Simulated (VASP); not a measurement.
# GeSe in VASP: one cell, several levels of theory, part 2 of 2

The system is GeSe, a lower-symmetry cell derived from the rocksalt prototype, a generated structure that needn't be the ground state.

VASP 6.6.1, plane waves, PAW. The steps go on from the part before.

## Step 3: r2SCAN

File INCAR:

```
ENCUT = 520.000000
SIGMA = 0.020000
EDIFF = 1.00e-07
ALGO = Normal
METAGGA = R2SCAN
PREC = Accurate
IBRION = -1
ISIF = 2
ISMEAR = -1
NBANDS = 17
NELM = 120
NSW = 0
LASPH = .TRUE.
LCHARG = .FALSE.
LWAVE = .FALSE.
LREAL = .FALSE.
```

File KPOINTS:

```
KPOINTS created by Atomic Simulation Environment
0
Gamma
8 8 8
0 0 0
```

File KPOINTS_OPT:

```
special points
8
Reciprocal
0.0000000000 0.0000000000 0.0000000000 1
0.5000000000 0.0000000000 0.5000000000 1
0.6250000000 0.2500000000 0.6250000000 1
0.3750000000 0.3750000000 0.7500000000 1
0.5000000000 0.5000000000 0.5000000000 1
0.5000000000 0.2500000000 0.7500000000 1
-0.0126950000 -0.0123700000 0.4883630000 1
-0.0084640000 0.0061850000 0.4986980000 1
```

File POSCAR:

```
Ge Se
 1.0000000000000000
     0.0000000000000000    2.8108905653999998    2.8952172824000000
     2.8108905653999998    0.0000000000000000    2.8952172824000000
     2.8108905653999998    2.8108905653999998    0.0000000000000000
 Ge  Se
   1   1
Cartesian
  0.0000000000000000  0.0000000000000000  0.0000000000000000
  2.8108905653999998  2.8108905653999998  2.8952172824000004
```

The run is started by

```bash
> mpirun -np 1 vasp_std
```

Standard output, without the iteration lines:

```text
POSCAR found type information on POSCAR GeSe
 POSCAR found :  2 types and       2 ions
 -----------------------------------------------------------------------------
|                                                                             |
|                                                                             |
|     You enforced a specific xc type in the INCAR file but a different       |
|     I HOPE YOU KNOW WHAT YOU ARE DOING!                                     |
|                                                                             |
 -----------------------------------------------------------------------------

 LDA part: xc-table for (None), standard interpolation
 POSCAR, INCAR and KPOINTS ok, starting setup
 FFT: planning ... GRIDC
 FFT: planning ... GRID_SOFT
 FFT: planning ... GRID
 WAVECAR not read
 entering main loop
 Start KPOINTS_OPT (optional k-point list driver)
k-point batch [1-8\8]
```

OSZICAR:

```text
N       E                     dE             d eps       ncg     rms          rms(c)
DAV:   1     0.967517351660E+02    0.96752E+02   -0.10290E+04  2165   0.245E+03
DAV:   2    -0.164111581078E+02   -0.11316E+03   -0.10876E+03  2174   0.449E+02
DAV:   3    -0.307726563734E+02   -0.14361E+02   -0.14260E+02  2412   0.104E+02
DAV:   4    -0.311283393560E+02   -0.35568E+00   -0.35544E+00  2504   0.164E+01
DAV:   5    -0.311328926507E+02   -0.45533E-02   -0.45530E-02  2483   0.218E+00    0.328E+00
DAV:   6    -0.284292982432E+02    0.27036E+01   -0.56751E-01  2363   0.948E+00    0.225E+00
DAV:   7    -0.284346104475E+02   -0.53122E-02   -0.94200E-02  2549   0.260E+00    0.922E-01
DAV:   8    -0.284388304283E+02   -0.42200E-02   -0.67512E-03  2655   0.958E-01    0.223E-01
DAV:   9    -0.284394777214E+02   -0.64729E-03   -0.93571E-04  2430   0.234E-01    0.875E-02
DAV:  10    -0.284394925532E+02   -0.14832E-04   -0.19063E-04  2818   0.213E-01    0.209E-02
DAV:  11    -0.284395080280E+02   -0.15475E-04   -0.18572E-05  2386   0.412E-02    0.179E-02
DAV:  12    -0.284395051007E+02    0.29274E-05   -0.16527E-05  2728   0.666E-02    0.743E-04
DAV:  13    -0.284395052061E+02   -0.10545E-06   -0.50694E-07  2220   0.623E-03    0.571E-04
DAV:  14    -0.284395050941E+02    0.11198E-06   -0.36845E-08  1440   0.218E-03    0.231E-04
DAV:  15    -0.284395051003E+02   -0.61805E-08   -0.59661E-09  1157   0.643E-04
   1 F= -.28439505E+02 E0= -.28439325E+02  d E =-.360287E-03
       N       E                     dE             ncg
DAV:   1     0.127948655933E+04   -0.54414E+04      287
DAV:   2     0.290763616082E+03   -0.98872E+03      305
DAV:   3     0.168968876449E+03   -0.12179E+03      311
DAV:   4     0.165690848123E+03   -0.32780E+01      349
DAV:   5     0.165646550237E+03   -0.44298E-01      351
DAV:   6     0.165645522551E+03   -0.10277E-02      325
DAV:   7     0.165645488095E+03   -0.34456E-04      366
DAV:   8     0.165645486653E+03   -0.14418E-05      331
DAV:   9     0.165645486597E+03   -0.56014E-07      287
```

From OUTCAR:

```text
k-points           NKPTS =     59   k-points in BZ     NKDIM =     59   number of bands    NBANDS=     17

   NELECT =      20.0000    total number of electrons

   dimension x,y,z NGX =    30 NGY =   30 NGZ =   30
   dimension x,y,z NGXF=    60 NGYF=   60 NGZF=   60

  energy-cutoff  :      520.00
  volume of cell :       45.75
      direct lattice vectors                 reciprocal lattice vectors
     0.000000000  2.810890565  2.895217282    -0.177879568  0.177879568  0.172698610
     2.810890565  0.000000000  2.895217282     0.177879568 -0.177879568  0.172698610
     2.810890565  2.810890565  0.000000000     0.177879568  0.177879568 -0.172698610

 k-points in reciprocal lattice and weights: KPOINTS created by Atomic Simulation Env
   0.00000000  0.00000000  0.00000000       0.002
   0.12500000  0.00000000  0.00000000       0.016
   0.25000000  0.00000000  0.00000000       0.016
   0.37500000  0.00000000  0.00000000       0.016
   0.50000000  0.00000000  0.00000000       0.008
   0.12500000  0.12500000  0.00000000       0.004
   0.25000000  0.12500000  0.00000000       0.016
   0.37500000  0.12500000  0.00000000       0.016
[... 51 more k-points ...]

 E-fermi :   4.9698

 k-point     1 :       0.0000    0.0000    0.0000
  band No.  band energies     occupation
      1     -21.1749      2.00000
      2     -21.1663      2.00000
      3     -21.1663      2.00000
      4     -21.1635      2.00000
      5     -21.1574      2.00000
      6     -10.5717      2.00000
      7      -0.8907      2.00000
      8       2.1845      2.00000
      9       2.1845      2.00000
     10       2.5459      2.00000
     11       8.4176      0.00000
     12       9.2283      0.00000
     13       9.2284      0.00000
     14      11.0932      0.00000
     15      11.3603      0.00000
     16      11.3603      0.00000
     17      13.1999      0.00000

 k-point     2 :       0.1250    0.0000    0.0000
  band No.  band energies     occupation
      1     -21.1751      2.00000
      2     -21.1661      2.00000
      3     -21.1659      2.00000
      4     -21.1637      2.00000
      5     -21.1569      2.00000
      6     -10.4175      2.00000
      7      -1.6627      2.00000
      8       2.2194      2.00000
      9       2.3968      2.00000
     10       2.8616      2.00000
     11       7.7181      0.00000
     12       8.3858      0.00000
     13       8.4667      0.00000
     14      11.2629      0.00000
     15      11.6331      0.00000
     16      11.7568      0.00000
     17      14.3079      0.00000

 k-point     3 :       0.2500    0.0000    0.0000
  band No.  band energies     occupation
      1     -21.1756      2.00000
      2     -21.1661      2.00000
      3     -21.1656      2.00000
      4     -21.1633      2.00000
      5     -21.1557      2.00000
      6      -9.9872      2.00000
      7      -3.1031      2.00000
      8       2.3351      2.00000
      9       2.4443      2.00000
     10       3.6388      2.00000
     11       6.5398      0.00000
     12       7.0183      0.00000
     13       7.1589      0.00000
     14      11.8027      0.00000
     15      12.8242      0.00000
     16      12.8744      0.00000
     17      16.6480      0.00000

 k-point     4 :       0.3750    0.0000    0.0000
  band No.  band energies     occupation
      1     -21.1763      2.00000
      2     -21.1671      2.00000
      3     -21.1651      2.00000
      4     -21.1621      2.00000
      5     -21.1544      2.00000
      6      -9.4214      2.00000
      7      -4.4096      2.00000
      8       2.5056      2.00000
      9       2.5167      2.00000
     10       4.3074      2.00000
     11       5.6159      0.00000
     12       5.9531      0.00000
     13       6.0162      0.00000
     14      13.1793      0.00000
     15      14.6319      0.00000
     16      14.6997      0.00000
     17      17.5619      0.00000

 k-point     5 :       0.5000    0.0000    0.0000
  band No.  band energies     occupation
      1     -21.1766      2.00000
      2     -21.1675      2.00000
      3     -21.1649      2.00000
      4     -21.1615      2.00000
      5     -21.1539      2.00000
      6      -9.1112      2.00000
      7      -4.9845      2.00000
      8       2.5483      2.00000
      9       2.6245      2.00000
     10       4.9492      1.47344
     11       4.9904      0.52656
     12       5.4535      0.00000
     13       5.5350      0.00000
     14      14.7212      0.00000
     15      15.9919      0.00000
     16      16.6047      0.00000
     17      16.8370      0.00000

 k-point     6 :       0.1250    0.1250    0.0000
  band No.  band energies     occupation
      1     -21.1760      2.00000
      2     -21.1655      2.00000
      3     -21.1654      2.00000
      4     -21.1631      2.00000
      5     -21.1577      2.00000
      6     -10.3803      2.00000
      7      -1.6143      2.00000
      8       1.8822      2.00000
      9       1.8822      2.00000
     10       3.5094      2.00000
     11       6.4238      0.00000
     12       9.2970      0.00000
     13       9.2970      0.00000
     14      10.2970      0.00000
     15      12.3487      0.00000
     16      12.3487      0.00000
     17      13.9759      0.00000

 k-point     7 :       0.2500    0.1250    0.0000
  band No.  band energies     occupation
      1     -21.1771      2.00000
      2     -21.1649      2.00000
      3     -21.1646      2.00000
      4     -21.1627      2.00000
      5     -21.1574      2.00000
      6     -10.0566      2.00000
      7      -2.5844      2.00000
      8       1.7101      2.00000
      9       1.8687      2.00000
     10       3.5541      2.00000
     11       5.8962      0.00000
     12       8.6277      0.00000
     13       8.7102      0.00000
     14      10.3289      0.00000
     15      13.2906      0.00000
     16      13.5060      0.00000
     17      15.4297      0.00000

 k-point     8 :       0.3750    0.1250    0.0000
  band No.  band energies     occupation
      1     -21.1777      2.00000
      2     -21.1656      2.00000
      3     -21.1642      2.00000
      4     -21.1617      2.00000
      5     -21.1562      2.00000
      6      -9.5373      2.00000
      7      -3.8595      2.00000
      8       1.7788      2.00000
      9       1.8471      2.00000
     10       3.1909      2.00000
     11       6.1474      0.00000
     12       7.4090      0.00000
     13       7.7505      0.00000
     14      11.3290      0.00000
     15      14.6719      0.00000
     16      15.2280      0.00000
     17      17.5785      0.00000

 k-point     9 :       0.5000    0.1250    0.0000
  band No.  band energies     occupation
      1     -21.1776      2.00000
      2     -21.1666      2.00000
      3     -21.1642      2.00000
      4     -21.1614      2.00000
      5     -21.1547      2.00000
      6      -9.0943      2.00000
      7      -4.7410      2.00000
      8       1.4639      2.00000
      9       2.0965      2.00000
     10       3.4618      2.00000
     11       6.2141      0.00000
     12       6.3676      0.00000
     13       7.2408      0.00000
     14      13.1673      0.00000
     15      15.5673      0.00000
     16      16.6975      0.00000
     17      16.7579      0.00000

 k-point    10 :      -0.3750    0.1250    0.0000
  band No.  band energies     occupation
      1     -21.1767      2.00000
      2     -21.1668      2.00000
      3     -21.1649      2.00000
      4     -21.1622      2.00000
      5     -21.1539      2.00000
      6      -9.1675      2.00000
      7      -4.6571      2.00000
      8       1.1988      2.00000
      9       2.5444      2.00000
     10       4.1484      2.00000
     11       5.7058      0.00000
     12       5.7632      0.00000
     13       7.6217      0.00000
     14      13.3011      0.00000
     15      14.6015      0.00000
     16      15.7696      0.00000
     17      17.5633      0.00000

 k-point    11 :      -0.2500    0.1250    0.0000
  band No.  band energies     occupation
      1     -21.1755      2.00000
      2     -21.1662      2.00000
      3     -21.1657      2.00000
      4     -21.1638      2.00000
      5     -21.1543      2.00000
      6      -9.6704      2.00000
      7      -3.7242      2.00000
      8       1.2982      2.00000
      9       2.7769      2.00000
     10       4.4538      2.00000
     11       5.7458      0.00000
     12       5.9181      0.00000
     13       8.2402      0.00000
     14      11.8939      0.00000
     15      12.9112      0.00000
     16      15.2343      0.00000
     17      15.4537      0.00000

[... the tables of k-points 12 to 59 left out ...]

  Total       -0.0923278     -0.0923278     -1.2358680      0.0000000     -0.0000000     -0.0000000
  in kB       -3.2332847     -3.2332847    -43.2796389      0.0000000     -0.0000000     -0.0000000
  external PRESSURE =     -16.5820694 kB  Pullay stress =       0.0000000 kB

 POSITION                                       TOTAL-FORCE (eV/Angst)
 -----------------------------------------------------------------------------------
      0.00000      0.00000      0.00000         0.000000     -0.000000      0.000000
      2.81089      2.81089      2.89522         0.000000      0.000000     -0.000000
 -----------------------------------------------------------------------------------
    total drift:                               -0.000000      0.000000      0.000000

  FREE ENERGIE OF THE ION-ELECTRON SYSTEM (eV)
  ---------------------------------------------------
  free  energy   TOTEN  =       -28.4395051003 eV

  energy  without entropy=      -28.4391448134  energy(sigma->0) =      -28.43932496
```

Wall time 2.3 min (1 MPI rank of Intel Xeon Platinum 8488C, shared host); peak memory 0.22 GiB.

The levels at the points of KPOINTS_OPT are read from vasprun.xml.

Near the gap, in eV above the top of the last filled band v; c is the band after it:

```csv
point,v−1,v,c,c+1
Γ,-2.76,-2.40,3.47,4.28
X,-4.68,-4.28,3.11,5.08
U,-3.94,-3.34,3.19,3.80
K,-3.84,-3.14,3.41,3.66
L,-2.32,0.00,0.04,0.50
W,-5.64,-1.13,1.10,5.31
```

The r2SCAN gap is 0.04 eV, direct at L. The pressure is -1.66 GPa; the forces vanish within 0.01 eV/Å.

## Step 4: What came out

The summary covers parts 1 to 2.

```
 level  gap (eV)  pressure (GPa)
   PBE     -0.01           -0.31
r2SCAN      0.04           -1.66
```

A negative gap is an overlap of bands.

The gap runs from -0.01 eV (PBE) to 0.04 eV (r2SCAN). The pressure is highest with PBE (-0.3 GPa) and lowest with r2SCAN (-1.7 GPa), which orders the cells that they would relax to.
